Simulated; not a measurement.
HfTi₃O₈ (cubic fluorite sites, Cmmm): zone-centre phonons and dielectric response

Perturbation theory with PBEsol on the PBEsol cell, ground state and force constants on a 4×4×6 mesh. Values at 0 K without nuclear motion; spin polarisation is off, and the phase may be a hypothetical one.

The symmetry is Cmmm (No. 65, orthorhombic); conventional cell a = 6.826 Å, b = 9.700 Å, c = 3.444 Å, 9.50 Å³ an atom. Hf has 8 O at 2.14–2.15 Å; O has 4 Ti at 2.09–2.11 Å; O has 2 Ti at 2.06 Å and 2 Hf at 2.14 Å; Ti has 8 O at 2.06–2.11 Å; O has 3 Ti at 2.06–2.09 Å and 1 Hf at 2.15 Å; Ti has 8 O at 2.06–2.09 Å.

```yaml
crystal:
  lattice:
    - [3.41306, -4.84990, 0.00000]
    - [3.41306, 4.84990, 0.00000]
    - [0.00000, 0.00000, 3.44412]
  atoms:
    - { symbol: Hf, position: [0.00000, 0.00000, 0.00000] }
    - { symbol: O, position: [0.37757, 0.62243, 0.50000] }
    - { symbol: O, position: [0.13118, 0.86882, 0.50000] }
    - { symbol: Ti, position: [0.50000, 0.00000, 0.50000] }
    - { symbol: O, position: [0.86929, 0.61407, 0.00000] }
    - { symbol: O, position: [0.61407, 0.86929, 0.00000] }
    - { symbol: Ti, position: [0.00000, 0.50000, 0.50000] }
    - { symbol: O, position: [0.38593, 0.13071, 0.00000] }
    - { symbol: O, position: [0.13071, 0.38593, 0.00000] }
    - { symbol: Ti, position: [0.50000, 0.50000, 0.00000] }
    - { symbol: O, position: [0.86882, 0.13118, 0.50000] }
    - { symbol: O, position: [0.62243, 0.37757, 0.50000] }
```

Optical modes without the longitudinal term (negative means imaginary):
```json
{"ω (cm⁻¹)": "-348", "degeneracy": "1", "IR intensity, summed over the level ((D/Å)²/amu)": "0.29"}
{"ω (cm⁻¹)": "-176", "degeneracy": "1", "IR intensity, summed over the level ((D/Å)²/amu)": "78.81"}
{"ω (cm⁻¹)": "-156", "degeneracy": "1", "IR intensity, summed over the level ((D/Å)²/amu)": "34.18"}
{"ω (cm⁻¹)": "-153", "degeneracy": "1", "IR intensity, summed over the level ((D/Å)²/amu)": "0.00"}
{"ω (cm⁻¹)": "-133", "degeneracy": "1", "IR intensity, summed over the level ((D/Å)²/amu)": "110.42"}
{"ω (cm⁻¹)": "-130", "degeneracy": "1", "IR intensity, summed over the level ((D/Å)²/amu)": "93.93"}
{"ω (cm⁻¹)": "-63", "degeneracy": "1", "IR intensity, summed over the level ((D/Å)²/amu)": "0.69"}
{"ω (cm⁻¹)": "151", "degeneracy": "1", "IR intensity, summed over the level ((D/Å)²/amu)": "75.58"}
{"ω (cm⁻¹)": "151", "degeneracy": "1", "IR intensity, summed over the level ((D/Å)²/amu)": "35.08"}
{"ω (cm⁻¹)": "153", "degeneracy": "1", "IR intensity, summed over the level ((D/Å)²/amu)": "89.80"}
{"ω (cm⁻¹)": "222", "degeneracy": "1", "IR intensity, summed over the level ((D/Å)²/amu)": "9.59"}
{"ω (cm⁻¹)": "236", "degeneracy": "1", "IR intensity, summed over the level ((D/Å)²/amu)": "0.00"}
{"ω (cm⁻¹)": "251", "degeneracy": "1", "IR intensity, summed over the level ((D/Å)²/amu)": "0.00"}
{"ω (cm⁻¹)": "268", "degeneracy": "1", "IR intensity, summed over the level ((D/Å)²/amu)": "4.87"}
{"ω (cm⁻¹)": "346", "degeneracy": "1", "IR intensity, summed over the level ((D/Å)²/amu)": "3.65"}
{"ω (cm⁻¹)": "350", "degeneracy": "1", "IR intensity, summed over the level ((D/Å)²/amu)": "0.00"}
{"ω (cm⁻¹)": "397", "degeneracy": "1", "IR intensity, summed over the level ((D/Å)²/amu)": "0.02"}
{"ω (cm⁻¹)": "415", "degeneracy": "1", "IR intensity, summed over the level ((D/Å)²/amu)": "5.07"}
{"ω (cm⁻¹)": "416", "degeneracy": "1", "IR intensity, summed over the level ((D/Å)²/amu)": "4.46"}
{"ω (cm⁻¹)": "481", "degeneracy": "1", "IR intensity, summed over the level ((D/Å)²/amu)": "0.00"}
{"ω (cm⁻¹)": "501", "degeneracy": "1", "IR intensity, summed over the level ((D/Å)²/amu)": "0.25"}
{"ω (cm⁻¹)": "508", "degeneracy": "1", "IR intensity, summed over the level ((D/Å)²/amu)": "0.00"}
{"ω (cm⁻¹)": "509", "degeneracy": "1", "IR intensity, summed over the level ((D/Å)²/amu)": "0.00"}
{"ω (cm⁻¹)": "534", "degeneracy": "1", "IR intensity, summed over the level ((D/Å)²/amu)": "0.13"}
{"ω (cm⁻¹)": "540", "degeneracy": "1", "IR intensity, summed over the level ((D/Å)²/amu)": "0.00"}
{"ω (cm⁻¹)": "548", "degeneracy": "1", "IR intensity, summed over the level ((D/Å)²/amu)": "0.00"}
{"ω (cm⁻¹)": "563", "degeneracy": "1", "IR intensity, summed over the level ((D/Å)²/amu)": "0.00"}
{"ω (cm⁻¹)": "569", "degeneracy": "1", "IR intensity, summed over the level ((D/Å)²/amu)": "0.53"}
{"ω (cm⁻¹)": "575", "degeneracy": "1", "IR intensity, summed over the level ((D/Å)²/amu)": "0.52"}
{"ω (cm⁻¹)": "583", "degeneracy": "1", "IR intensity, summed over the level ((D/Å)²/amu)": "0.00"}
{"ω (cm⁻¹)": "585", "degeneracy": "1", "IR intensity, summed over the level ((D/Å)²/amu)": "0.00"}
{"ω (cm⁻¹)": "589", "degeneracy": "1", "IR intensity, summed over the level ((D/Å)²/amu)": "0.00"}
{"ω (cm⁻¹)": "700", "degeneracy": "1", "IR intensity, summed over the level ((D/Å)²/amu)": "0.00"}
```

7 optical levels at Γ are imaginary (348i, 176i, 156i, 153i, 133i, 130i, 63i cm⁻¹, printed negative), so this structure is unstable at this level. The program warns that the force constants, and all that is formed from them, aren't settled on this k mesh. Of the real levels 13 are infrared active, the strongest at 153 cm⁻¹.

The clamped-ion dielectric constant comes out as 8.75 along x and y, 8.95 along z. Born charges, averaged over directions: Hf +5.74, O -3.24 to -3.11, Ti +6.50 to +6.59 e. The program notes that the ground state's band table doesn't vouch for all the bands that the response reads.

For comparison, on the r2SCAN cell the mean ε∞ is 7.87 with r2SCAN (ground state on 4×4×6; least gap 1.63 eV).

Spin-orbit coupling is left out, which matters wherever the heavy atoms make up the band edges.

Timing: 7 timed runs behind this needed 31 s to 2.1 min of wall time each (median 42 s), on one NVIDIA H100 GPU, with 2 threads of AMD EPYC 7R13 (Zen 3). Of these: PBE band structure (12 atoms), 31 s; r2SCAN relaxation (12 atoms), 31 s; r2SCAN single point (12 atoms), 40 s; PBEsol relaxation (12 atoms), 42 s; PBE relaxation (12 atoms), 58 s; PBEsol phonon run, 76 s. This isn't a like-for-like benchmark. The hosts were shared, and the program was a development build.
